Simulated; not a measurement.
# ZrAs (P6/mmm): settings compared

The runs below take ZrAs through single point, with r2SCANh, r2SCAN50, HF.

All numbers are computed with an electronic-structure code; they aren't measurements. Logs are shortened: lines on timing, memory, paths and dates and some standing lists are left out, and cuts for length are marked.

## Step 1: Starting point

Symmetry: P6/mmm, No. 191, hexagonal system. The conventional cell has a = 3.104 Å, b = 3.104 Å, c = 5.401 Å, α = 90.00°, β = 90.00°, γ = 120.00°. Zr (site symmetry 6/mmm) has 2 As at 2.70 Å and 6 Zr at 3.10 Å as nearest neighbours. As (site symmetry 6/mmm) has 2 Zr at 2.70 Å and 6 As at 3.10 Å as nearest neighbours.

The cell was built by a generator and needn't be a form met in nature.

## Step 2: Single point, r2SCANh

Contents of input:

```
crystal:
  lattice:
    - [3.1038, 0.0, 0.0]
    - [-1.5519, 2.68797, 0.0]
    - [0.0, 0.0, 5.40108]
  atoms:
    - { symbol: Zr, position: [0.0, 0.0, 0.0] }
    - { symbol: As, position: [0.0, 0.0, 0.5] }
hamiltonian:
  xc: r2scanh
  pseudopotentials: { kind: paw }
kpoints:
  mp_grid: { grid: [5, 5, 3] }
scf:
  occupations: { method: fermi_dirac, width: 0.05 }
output:
  forces: true
  stress: true
  eigenvalues: true
  write_density: true
  write_potential: true
  elf: true
  volumetric_format: npy
```

Potentials or basis: built-in PAW.

Log:

```text
Warning: output.stress: scf.convergence.dr2_threshold = 1e-7 eV (the SCF's general default) is looser than the 2e-10 eV advised for a printed stress (1e-10 eV for each atom of the cell: 2). What an SCF threshold leaves in a stress goes as its square root, and in the free energy as the threshold itself, and one threshold admits the most on a small cell: of the crystals measured, under no hybrid functional and no lock of the moments, on runs that ended without the residual-converged pass, on stresses that held no estimate of that error, the worst erred by over 100 MPa in a component at 1e-7 eV an atom and by under 5 at 1e-10. Set scf.convergence.dr2_threshold to 2e-10 eV or tighter. The threshold is an SCF's pass mark: one that does not reach it within its budget of iterations ends unconverged, or closes short of it on a stop that the run arms, and scf.convergence.dr2_threshold's page says what that costs each kind of run
Warning: output.stress: scf.exx.energy_threshold = 1e-6 eV is looser than the 2e-8 eV advised for a stress under a hybrid functional (1e-8 eV for each atom of the cell: 2). Every SCF of the exchange loop can meet its threshold on dr2 while the loop round them stops early: no threshold on dr2 bounds what that leaves in the stress. Set scf.exx.energy_threshold to 2e-8 eV or tighter. The threshold is the loop's pass mark: a loop that does not reach it within its budget of cycles ends unconverged, and scf.exx.energy_threshold's page has the law
GPUs: using 1 of 1 available (devices: 1).
Engine: dft, x86_64-unknown-linux-gnu
Pseudopotentials: kind: paw
Pseudopotential: Zr, paw, valence charge 12, recommended cutoff 500 eV (meta_gga), Zr.paw
Pseudopotential: As, paw, valence charge 15, recommended cutoff 500 eV (meta_gga), As.paw
Functional definition: r2SCANh
  parameter a = 0.1
  parameter k0 = 0.174
  parameter k1 = 0.065
  parameter a1 = 4.9479
  exchange = (1 - a)*r2scan_x(k0 = k0, k1 = k1, a1 = a1) + a*exact_x
  correlation = r2scan_c
device memory: the entry about to start is reckoned to put 0.6 GiB on a device that reports 53.9 GiB free (of which the cap on the GPU budget leaves the run 18.0 GiB)
GPU FFT provider: cuFFT
GPU libraries: cuBLAS 13.8.2, cuFFT 12.4.0, cuSOLVER 12.3.4
Crystal: 2 atoms, lattice volume = 45.061 Å³
Basis set: ecut = 500 eV, 1135 PW (Γ), exchange–correlation on 96×96×160 points (64 copies of the dense FFT grid, shifted against one another)
Bands: 18, of which v1, the nominal top of the filled ones, is band 14 counted from 1 (13 counted from 0)
Symmetry: 24 space group operations
Space group: P6/mmm (ITA 191), of the structure as read, at distance tolerance 3.6e-5 Å
k-points: 10 of 75
Non-local potential: Zr, projectors of the file, l = 0: 3, l = 1: 2, l = 2: 2, l = 3: 2
Non-local potential: As, projectors of the file, l = 0: 2, l = 1: 2, l = 2: 3, l = 3: 1
PAW form: soft (Blöchl's): semilocal exchange-correlation on the pseudo side does not see the compensation charge
PAW frozen core: Zr, regenerated for the run's functional, and the local potential with it (the file was generated under x = pbe(κ = 0.804, μ = 0.2195149727645171), c = pbe(β = 0.06672455060314922))
PAW frozen core: As, regenerated for the run's functional, and the local potential with it (the file was generated under x = pbe(κ = 0.804, μ = 0.2195149727645171), c = pbe(β = 0.06672455060314922))
PAW one-centre angular grid: Zr, 590 points (default); XC on 160 Gauss nodes
PAW one-centre angular grid: As, 590 points (default); XC on 160 Gauss nodes
Initial density: superposition of atomic densities (neutral atoms: chi_scale 0, normalization atom), corrected by the library's trained network
Initial wavefunctions: pseudopotential atomic-orbital guess
GPU buffer pool allocated for 23040 grid points (all kernels)
GPU transforms: local potential and band sums: pruned to the plane-wave sphere, on 24×24×40
Functional: x = r2scan, c = r2scan; τ floored in thin density (d = 2e-4 eV/Å³), warm-up for x = 0.9 r2scan + 0.1 exact, c = r2scan; τ floored in thin density (d = 2e-4 eV/Å³)
SCF iter   1: F=—  HF=-9059.018164 eV  |F-HF|=—  |Δ(HF+E_count)|=         —  Δρ=1.28e-2  dr2=2.74e-1  dr2_τ=6.94e-3  ethr=1.77e-3  ⟨swp⟩=5.5  Hψ=687  notcnv=0
preconditioner: auto → Kerker (q_TF=auto, 2.505 Å⁻¹)  [metal: Δε(μ)=0.019 eV  Ē_g=6.938 eV  σ=0.050 eV  W_gap=0.09  n_scr=10 (ndim 8)  ℏωp=16.6 eV  f_vac=0.000  D(μ)=4.11/eV (n_scr^D=42)]
SCF iter   2: F=—  HF=-9059.038146 eV  |F-HF|=—  |Δ(HF+E_count)|=   2.00e-2  Δρ=6.80e-3  dr2=4.19e-2  dr2_τ=1.55e-3  ethr=1.01e-3  ⟨swp⟩=2.7  Hψ=368  notcnv=0
SCF iter   3: F=—  HF=-9059.043260 eV  |F-HF|=—  |Δ(HF+E_count)|=   5.11e-3  Δρ=3.35e-3  dr2=5.10e-3  dr2_τ=1.47e-4  ethr=1.55e-4  ⟨swp⟩=3.6  Hψ=413  notcnv=0  defer=1
SCF iter   4: F=—  HF=-9059.045470 eV  |F-HF|=—  |Δ(HF+E_count)|=   2.21e-3  Δρ=1.50e-3  dr2=1.17e-3  dr2_τ=2.24e-5  ethr=1.89e-5  ⟨swp⟩=3.1  Hψ=375  notcnv=0
SCF iter   5: F=—  HF=-9059.046421 eV  |F-HF|=—  |Δ(HF+E_count)|=   9.50e-4  Δρ=4.88e-4  dr2=1.65e-4  dr2_τ=1.07e-5  ethr=4.35e-6  ⟨swp⟩=3.6  Hψ=482  notcnv=0
SCF iter   6: F=—  HF=-9059.046548 eV  |F-HF|=—  |Δ(HF+E_count)|=   1.27e-4  Δρ=1.98e-4  dr2=6.03e-5  dr2_τ=2.40e-6  ethr=6.11e-7  ⟨swp⟩=3.6  Hψ=379  notcnv=0
iter 7 solved again at ethr=1.01e-8 eV; its pass at ethr=2.23e-7 eV (dr2=2.72e-6 eV) is discarded
SCF iter   7: F=—  HF=-9059.046552 eV  |F-HF|=—  |Δ(HF+E_count)|=   4.20e-6  Δρ=4.94e-5  dr2=2.32e-6  dr2_τ=1.71e-8  ethr=1.01e-8  ⟨swp⟩=4.0  Hψ=729  notcnv=0
eigensolver tolerance schedule: the retry pair's looser diagonalisation over-reported the residual by 0.17 of it (diagonalisation noise at 0.18 of the residual, at the tolerance the schedule requests for it); recorded, not acted on — ethr = c·dr2/N_el stays at c = 1.0e-1
SCF iter   8: F=—  HF=-9059.046554 eV  |F-HF|=—  |Δ(HF+E_count)|=   1.85e-6  Δρ=1.01e-5  dr2=4.74e-8  dr2_τ=1.95e-9  ethr=8.59e-9  ⟨swp⟩=3.1  Hψ=380  notcnv=0
SCF iter   9: F=—  HF=-9059.046554 eV  |F-HF|=—  |Δ(HF+E_count)|=   1.11e-7  Δρ=3.04e-6  dr2=4.33e-9  dr2_τ=4.25e-10  ethr=1.76e-10  ⟨swp⟩=4.1  Hψ=500  notcnv=0
SCF iter  10: F=-9059.046554 eV  HF=-9059.046554 eV  |F-HF|=1.62e-10  |Δ(HF+E_count)|=   3.49e-9  Δρ=7.84e-7  dr2=4.58e-10  dr2_τ=1.75e-11  ethr=1.60e-11  ⟨swp⟩=3.0  Hψ=364  notcnv=0
[... 18 lines left out ...]
SCF iter   5: F=—  HF=-9058.303343 eV  |F-HF|=—  |Δ(HF+E_count)|=   4.86e-3  Δρ=3.80e-4  dr2=7.81e-5  dr2_τ=6.82e-6  ethr=1.07e-7  ⟨swp⟩=4.0  Hψ=525  notcnv=0
SCF iter   6: F=—  HF=-9058.303343 eV  |F-HF|=—  |Δ(HF+E_count)|=   1.44e-7  Δρ=1.26e-4  dr2=4.10e-5  dr2_τ=1.53e-6  ethr=1.07e-7  ⟨swp⟩=3.1  Hψ=374  notcnv=0
SCF iter   7: F=—  HF=-9058.303580 eV  |F-HF|=—  |Δ(HF+E_count)|=   2.37e-4  Δρ=9.20e-5  dr2=8.89e-6  dr2_τ=3.48e-7  ethr=1.61e-8  ⟨swp⟩=3.8  Hψ=470  notcnv=0
SCF iter   8: F=-9058.303579 eV  HF=-9058.303579 eV  |F-HF|=4.64e-8  |Δ(HF+E_count)|=   1.03e-6  Δρ=1.38e-5  dr2=4.42e-6  dr2_τ=4.23e-8  ethr=1.41e-8  ⟨swp⟩=3.0  Hψ=373  notcnv=0
SCF 2 stopped early in 8 iterations: F = -9058.303579 eV  dr2 = 4.42e-6
hybrid outer 1: dexx = +6.083e-3 eV, tail = 1.02e-5 eV
GPU FFT provider: cuFFT
GPU libraries: cuBLAS 13.8.2, cuFFT 12.4.0, cuSOLVER 12.3.4
GPU buffer pool allocated for 23040 grid points (all kernels)
GPU transforms: local potential and band sums: pruned to the plane-wave sphere, on 24×24×40
Exchange kernel: α = 0.1000, full range, Wigner–Seitz truncation, v(0) = 7745.9369 eV·Å³, q-mesh 5×5×3, nearest image of the exchange supercell L = 15.52 Å, pair-density grid 15×15×24, without the augmentation charges, whose exchange is taken in its separable form by FFT convolution over the k-point mesh (sized by the pseudopotential files, 20×20×40 at the most), smooth part of the exact exchange by density-matrix convolution in up to 1.81 GiB of GPU memory as planned if the GPU has room (build and FFT work areas not counted)
Frozen-core exchange: fock
SCF iter   1: F=—  HF=-9058.303567 eV  |F-HF|=—  |Δ(HF+E_count)|=         —  Δρ=4.81e-5  dr2=5.05e-6  dr2_τ=2.01e-8  ethr=1.89e-7  ⟨swp⟩=3.1  Hψ=375  notcnv=0
preconditioner: auto → none  [insulator: Δε(μ)=0.259 eV  Ē_g=7.469 eV  σ=0.050 eV  W_gap=0.71  n_scr=10 (ndim 8)  ℏωp=16.6 eV  f_vac=0.000  D(μ)=2.12/eV (n_scr^D=22)]
SCF iter   2: F=—  HF=-9058.303567 eV  |F-HF|=—  |Δ(HF+E_count)|=   4.17e-7  Δρ=2.05e-5  dr2=2.84e-6  dr2_τ=3.08e-8  ethr=6.92e-9  ⟨swp⟩=2.8  Hψ=330  notcnv=0
SCF iter   3: F=—  HF=-9058.303599 eV  |F-HF|=—  |Δ(HF+E_count)|=   3.22e-5  Δρ=3.48e-5  dr2=2.44e-6  dr2_τ=2.02e-8  ethr=6.38e-10  ⟨swp⟩=3.9  Hψ=448  notcnv=0
SCF iter   4: F=—  HF=-9058.303599 eV  |F-HF|=—  |Δ(HF+E_count)|=   2.31e-7  Δρ=5.84e-6  dr2=1.20e-6  dr2_τ=5.46e-9  ethr=6.38e-10  ⟨swp⟩=4.0  Hψ=385  notcnv=0
SCF iter   5: F=—  HF=-9058.303606 eV  |F-HF|=—  |Δ(HF+E_count)|=   6.77e-6  Δρ=7.82e-5  dr2=4.36e-6  dr2_τ=4.07e-8  ethr=4.24e-11  ⟨swp⟩=4.3  Hψ=571  notcnv=0
SCF iter   6: F=—  HF=-9058.303605 eV  |F-HF|=—  |Δ(HF+E_count)|=   1.16e-6  Δρ=4.50e-6  dr2=2.18e-7  dr2_τ=1.51e-9  ethr=4.24e-11  ⟨swp⟩=5.0  Hψ=684  notcnv=0
SCF iter   7: F=—  HF=-9058.303606 eV  |F-HF|=—  |Δ(HF+E_count)|=   1.59e-6  Δρ=5.63e-5  dr2=2.03e-6  dr2_τ=1.97e-8  ethr=2.61e-11  ⟨swp⟩=4.2  Hψ=477  notcnv=0
SCF iter   8: F=-9058.303606 eV  HF=-9058.303606 eV  |F-HF|=2.07e-10  |Δ(HF+E_count)|=   6.10e-7  Δρ=1.51e-6  dr2=8.90e-9  dr2_τ=1.01e-10  ethr=2.61e-11  ⟨swp⟩=5.0  Hψ=684  notcnv=0
SCF 3 converged in 8 iterations: F = -9058.303606 eV  dr2 = 8.90e-9
  Residual-converged pass: ⟨swp⟩=2.6  Hψ=272  notcnv=0  max |occ|·‖R‖ = 2.4e-6 eV (tolerance 2.4e-6 eV)  dr2=8.90e-9  dr2_τ=9.99e-11  dr2_onsite=9.18e-11  max |Δocc| = 3.4e-12
hybrid outer 2: dexx = +5.338e-5 eV, tail = 1.44e-7 eV, Δε = 1.27e-2 eV (about 8.15e-4 eV left of the loop's levels)
GPU FFT provider: cuFFT
GPU libraries: cuBLAS 13.8.2, cuFFT 12.4.0, cuSOLVER 12.3.4
GPU buffer pool allocated for 23040 grid points (all kernels)
GPU transforms: local potential and band sums: pruned to the plane-wave sphere, on 24×24×40
Exchange kernel: α = 0.1000, full range, Wigner–Seitz truncation, v(0) = 7745.9369 eV·Å³, q-mesh 5×5×3, nearest image of the exchange supercell L = 15.52 Å, pair-density grid 15×15×24, without the augmentation charges, whose exchange is taken in its separable form by FFT convolution over the k-point mesh (sized by the pseudopotential files, 20×20×40 at the most), smooth part of the exact exchange by density-matrix convolution in up to 1.81 GiB of GPU memory as planned if the GPU has room (build and FFT work areas not counted)
Frozen-core exchange: fock
SCF iter   1: F=—  HF=-9058.303606 eV  |F-HF|=—  |Δ(HF+E_count)|=         —  Δρ=2.42e-6  dr2=3.89e-9  dr2_τ=1.03e-10  ethr=4.98e-10  ⟨swp⟩=3.3  Hψ=381  notcnv=0
preconditioner: auto → none  [insulator: Δε(μ)=0.250 eV  Ē_g=7.469 eV  σ=0.050 eV  W_gap=0.68  n_scr=10 (ndim 8)  ℏωp=16.6 eV  f_vac=0.000  D(μ)=2.11/eV (n_scr^D=22)]
SCF iter   2: F=-9058.303606 eV  HF=-9058.303606 eV  |F-HF|=8.37e-11  |Δ(HF+E_count)|=  4.86e-10  Δρ=6.97e-7  dr2=1.30e-9  dr2_τ=9.20e-12  ethr=9.07e-12  ⟨swp⟩=3.2  Hψ=353  notcnv=0
SCF 4 converged in 2 iterations: F = -9058.303606 eV  dr2 = 1.30e-9
  Residual-converged pass: ⟨swp⟩=2.9  Hψ=338  notcnv=0  max |occ|·‖R‖ = 1.7e-6 eV (tolerance 1.8e-6 eV)  dr2=1.30e-9  dr2_τ=8.94e-12  dr2_onsite=1.79e-11  max |Δocc| = 1.1e-12
hybrid outer 3: dexx = +2.707e-9 eV, tail = 6.10e-9 eV, Δε = 1.64e-4 eV (about 2.68e-4 eV left of the loop's levels), ΔF = 6.57e-31 eV/Å (tail inf)
hybrid SCF converged: 3 outer / 18 inner (+10 warm-up), last move |dexx| = 2.71e-9 eV, tail = 6.10e-9 eV
Stability not checked: this state was not tested for a lower state beside it, because the functional holds exact exchange (a hybrid, or Hartree-Fock), whose exchange loop this test does not read (fock_operator; see scf.lower_state_search)
Free energy (F): -9058.303606 eV
Frozen-core exchange: fock
Harris-Foulkes:  -9058.303606 eV  (|F-HF|=8.37e-11)
Internal energy: -9058.286269 eV  (E = F + TS)
E sigma→0 (E₀):  -9058.294937 eV
Entropy (-TS):   -0.017337 eV (-8.668 meV/atom)
Fermi energy:    12.128412 eV
--- Per-component energies (eV) ---
  E_band       = -370.117755
  E_kinetic    = 434.533966
  E_local      = -2327.417195  (includes V_loc(G=0)·N_el)
  E_nonlocal   = -590.701269
  E_hartree    = 1138.780373
  E_xc         = -208.754145
  E_vxc        = -266.797051  (∫ρ·V_xc dr)
  E_exx        = -41.149966  (= α·E_x^exact, valence–valence)
  E_paw        = -4796.027845  (= ΣΔE_a)
  E_vpaw       = 170.315261  (= ΣTr[D̂ρ^β])
  E_aug_tail   = 0.000004  (compensation charges beyond the density's cutoff)
  E_vtau       = 14.687741  (kinetic-family band-sum trace: ∫τ·v_τ [+ j·A + Jᵃ·Aᵃ] dr)
  E_ewald      = -2665.685585
  E_core_change = -1.864607  (= ΣΔE_core)
  E_smearing   = -0.017337  (= −TS)
  E_closure    = 0.000000  (closes the sum)
  Σ components = -9058.303606   (vs F -9058.303606, Δ=0.00e0)
--- Forces (eV/Å), atoms counted from 1 ---
  atom   1  Zr     0.00000000     0.00000000     0.00000000
  atom   2  As    -0.00000000     0.00000000     0.00000000
  max |Σ_I F_I| component: 5.26e-31 eV/Å
--- Stress (GPa, compression-positive) ---
        4.564934       0.000000       0.000000
        0.000000       4.564934       0.000000
        0.000000       0.000000      -3.443995
  P = ⅓ Tr σ = 1.8953 GPa (18.953 kbar)
--- Band table (eV; the first three rows and the last of 10) ---
  k-point 0: bands = ["-39.8547", "-25.9589", "-25.9589", "-25.7911", "-25.7911", "-25.7723", "-16.8631", "-16.1361", "-16.1361", "-1.9171", "7.9243", "8.0390", "13.7754", "13.7754", "14.6908", "16.5331", "16.5331", "17.1296"]
  k-point 1: bands = ["-39.8545", "-25.9590", "-25.9590", "-25.7911", "-25.7911", "-25.7754", "-16.8642", "-16.1361", "-16.1361", "-1.6170", "6.0653", "8.6880", "13.7829", "13.7829", "15.5928", "15.5928", "16.7289", "18.5006"]
  k-point 2: bands = ["-39.8024", "-25.9596", "-25.9503", "-25.7950", "-25.7921", "-25.7674", "-16.8060", "-16.5277", "-16.2236", "-1.1537", "8.4671", "9.2573", "12.2431", "13.5153", "14.6848", "14.8544", "15.3354", "16.0737"]
  k-point 9: bands = ["-39.6886", "-25.9540", "-25.9388", "-25.8011", "-25.7964", "-25.7604", "-17.0909", "-16.6833", "-16.6279", "1.9766", "7.0030", "9.3714", "10.0617", "11.0198", "12.6078", "14.1140", "15.2810", "18.7157"]
```

Run time: 62 s. Hardware: 1 × NVIDIA H100 80GB HBM3 with 2 threads of AMD EPYC 7R13 (Zen 3), shared host; peak memory 1.8 GiB.

What came out:

* Free energy: -9058.3036 eV
* Pressure: 1.9 GPa
* Band gap on the k mesh: none (metal or under the smearing width)

Levels at points of the mesh, in eV from the Fermi level:
| k point | band 9 | band 10 | band 11 | band 12 | band 13 | band 14 | band 15 | band 16 | band 17 | band 18 |
| --- | --- | --- | --- | --- | --- | --- | --- | --- | --- | --- |
| (0.00, 0.00, 0.00) | -28.26 | -14.05 | -4.20 | -4.09 | 1.65 | 1.65 | 2.56 | 4.40 | 4.40 | 5.00 |

Caveat: the k mesh is coarse (spacing up to 0.47 Å⁻¹), so the values aren't converged, least of all with exact exchange; the PAW data sets come from PBE, with cores solved anew for the run's functional, which leaves a small shift of forces and pressure; the thresholds are loose for stress.

## Step 3: Single point, r2SCAN50

Edit input of step 2 so:

```diff
@@ -9,3 +9,3 @@
 hamiltonian:
-  xc: r2scanh
+  xc: r2scan50
   pseudopotentials: { kind: paw }
@@ -19,5 +19 @@
   eigenvalues: true
-  write_density: true
-  write_potential: true
-  elf: true
-  volumetric_format: npy
```

Potentials or basis: built-in PAW.

It took 77 s on 1 × NVIDIA H100 80GB HBM3 with 2 threads of AMD EPYC 7R13 (Zen 3), shared host; peak memory 2 GiB.

Results (log left out):

```
Free energy            : -9055.5657 eV
Pressure               : -0.1 GPa
Band gap on the k mesh : none (metal or under the smearing width)
```

Stress tensor (GPa, compression positive):
```
 3.63  0.00  0.00
 0.00  3.63  0.00
 0.00  0.00 -7.46
```

Levels at points of the mesh, in eV from the Fermi level:
| k point | band 9 | band 10 | band 11 | band 12 | band 13 | band 14 | band 15 | band 16 | band 17 | band 18 |
| --- | --- | --- | --- | --- | --- | --- | --- | --- | --- | --- |
| (0.00, 0.00, 0.00) | -32.27 | -17.09 | -6.24 | -6.20 | 2.64 | 2.64 | 3.43 | 5.92 | 5.92 | 6.46 |

Caveat: the k mesh is coarse (spacing up to 0.47 Å⁻¹), so the values aren't converged, least of all with exact exchange; the PAW data sets come from PBE, with cores solved anew for the run's functional, which leaves a small shift of forces and pressure; the thresholds are loose for stress.

## Step 4: Single point, HF

Edit input of step 3 so:

```diff
@@ -9,3 +9,3 @@
 hamiltonian:
-  xc: r2scan50
+  xc: hf
   pseudopotentials: { kind: paw }
```

Run time: 50 s. Hardware: 1 × NVIDIA H100 80GB HBM3 with 2 threads of AMD EPYC 7R13 (Zen 3), shared host; peak memory 1.8 GiB.

The run converged. Its results:

```yaml
Free_energy: -8951.4567 eV
Pressure: 10.1 GPa
Band_gap_on_the_k_mesh: none (metal or under the smearing width)
```

Stress tensor (GPa, compression positive):
```
14.58  0.00  0.00
 0.00 14.58  0.00
 0.00  0.00  1.21
```

Levels at points of the mesh, in eV from the Fermi level:
```tsv
k point	band 11	band 12	band 13	band 14	band 15	band 16
(0.00, 0.00, 0.00)	-9.15	-9.02	3.98	3.98	4.84	7.95
```

Caveat: the k mesh is coarse (spacing up to 0.47 Å⁻¹), so the values aren't converged, least of all with exact exchange; the PAW data sets come from PBE, with cores solved anew for the run's functional, which leaves a small shift of forces and pressure; the thresholds are loose for stress.

## Step 5: The runs side by side

| level | cutoff (eV) | gap on the mesh (eV) | pressure (GPa) |
| --- | --- | --- | --- |
| r2SCANh | 500 | none | 1.9 |
| r2SCAN50 | 500 | none | -0.1 |
| HF | 420 | none | 10.1 |

Alike in all rows: task single point; potentials or basis built-in PAW; no spin polarisation; cell as given; k mesh 5 × 5 × 3; smearing fermi-dirac 0.05 eV; the mesh is coarse, so values aren't converged.

Caveats: all runs use coarse meshes; the PAW data sets come from PBE, with cores solved anew for the run's functional, which leaves a small shift of forces and pressure; the thresholds are loose for stress.

Absolute energies hang on the potentials; compare differences alone.
